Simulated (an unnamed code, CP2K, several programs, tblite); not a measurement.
Energy against volume for CdO (wurtzite), at fixed shape and fractional coordinates, computed by several methods (PBE and r2SCAN, where shown, with plane waves in the unnamed code); the cell shown is that of r2SCAN. With free coordinates or axes held, a curve is too stiff, and on another method's shape its minimum isn't the method's own volume. Space group P6_3mc (No. 186), hexagonal; a = 3.650 Å, c = 5.635 Å in the conventional setting, 16.25 Å³ an atom. Around Cd lie 4 O at 2.19–2.22 Å; around O lie 4 Cd at 2.19–2.22 Å. (Calculated; spin-unpolarised; the phase may be known or hypothetical.) Energies count from each curve's lowest point; fits are third-order Birch-Murnaghan.

```yaml
crystal:
  lattice:
    - [3.65007, 0.00000, 0.00000]
    - [-1.82503, 3.16105, 0.00000]
    - [0.00000, 0.00000, 5.63499]
  atoms:
    - { symbol: Cd, position: [0.33333, 0.66667, 0.99052] }
    - { symbol: Cd, position: [0.66667, 0.33333, 0.49052] }
    - { symbol: O, position: [0.33333, 0.66667, 0.38448] }
    - { symbol: O, position: [0.66667, 0.33333, 0.88448] }
```

GFN1-xTB (tblite), on the shape of the cell shown, as a cluster of 72 atoms at the zone centre:

| V (Å³/atom) | E (meV/atom) |
| --- | --- |
| 14.304 | 236.20 |
| 15.279 | 135.78 |
| 16.254 | 67.78 |
| 17.229 | 24.37 |
| 18.205 | 0.00 |

The lowest point is an end point, so the minimum isn't bracketed.

r2SCAN, on the shape of its own relaxed cell:

| V (Å³/atom) | E (meV/atom) |
| --- | --- |
| 15.279 | 22.26 |
| 15.767 | 5.24 |
| 16.254 | 0.00 |
| 16.742 | 4.70 |
| 17.229 | 17.82 |

V₀ = 16.25 Å³ an atom and B₀ = 109 GPa.

light PBE (260 eV, its own mesh), on the shape of the cell shown:
```
V (Å³/atom)  E (meV/atom)
     14.954         47.99
     15.604          0.78
     16.254          1.94
     16.904          0.00
     17.555         13.70
     18.205         40.38
```
The points scatter about a smooth fit, as a low cutoff and a light mesh can make them, so no fit is quoted.

**Question.** PBE, on the shape of its own relaxed cell, gives
```
V (Å³/atom)  E (meV/atom)
     15.888         19.80
     16.395          4.66
     16.902          0.00
     17.409          4.18
     17.916         15.68
```
What equilibrium volume and bulk modulus follow?

**Answer.** V₀ = 16.90 Å³ an atom and B₀ = 92 GPa.

**Question.** PBE/SZV (CP2K), on the shape of the cell shown, gives
```csv
V (Å³/atom),E (meV/atom)
14.304,266.24
15.279,116.68
16.254,33.96
17.229,0.00
18.205,1.42
```
What equilibrium volume and bulk modulus follow?

**Answer.** V₀ = 17.66 Å³ an atom and B₀ = 91 GPa.

Wall times, where recorded: PBE single point in the unnamed code (11 runs, 4 atoms), 0.84 to 2 s each on 2 threads; r2SCAN single point in the unnamed code (5 runs, 4 atoms), 3.9 to 4.4 s each on 2 threads. They ran on Intel Xeon Platinum 8259CL (Skylake/Cascade Lake). Each time covers all that its run computed. The hosts were shared, and the unnamed code was a development build.
